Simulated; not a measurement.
**Two states of CoF₂**

```
Co F
1.0
     4.66915    0.00000    0.00000
     0.00000    4.66915    0.00000
     0.00000    0.00000    3.06928
Co F
2 4
Direct
  0.00000 0.00000 0.00000
  0.50000 0.50000 0.50000
  0.30400 0.30400 0.00000
  0.69600 0.69600 0.00000
  0.80400 0.19600 0.50000
  0.19600 0.80400 0.50000
```

The numbers come from plane-wave PAW DFT: PBE, with U_eff = 3.17 eV on Co d (all-electron-ortho-atomic projectors), 420 eV, 5×5×8 Γ-centred k points, fermi-dirac occupations (width 0.1 eV). Nothing was relaxed.

State A: Co1 up, Co2 up (collinear spin). State B: Co1 up, Co2 down (collinear spin).

Compare the two self-consistent states.

State B is lower by 8.8 meV an atom at zero smearing.

| state | free energy (meV/atom) | largest moment in a small sphere (μB) | net moment (μB/cell) | gap on mesh (eV) | pressure (GPa) | largest force (eV/Å) |
| --- | --- | --- | --- | --- | --- | --- |
| A | 8.8 | 2.60 | 6.00 | 3.06 | 12.8 | 0.24 |
| B | 0.0 | 2.58 | 0.00 | 3.14 | 12.4 | 0.26 |

Origin: a known structure type with other elements, at an estimated volume, so it need not be a known compound. Caveats: atoms or cell far from equilibrium; gaps of Fe, Co and Ni magnets come out low on these datasets; an odd or shifted mesh can miss the band edges, so this level's true gap may be smaller.

Of two timed runs behind this (inputs of 6 atoms), the shorter took 56 s of wall time and the longer 71 s, on one thread (processor not recorded). The program was a development build.
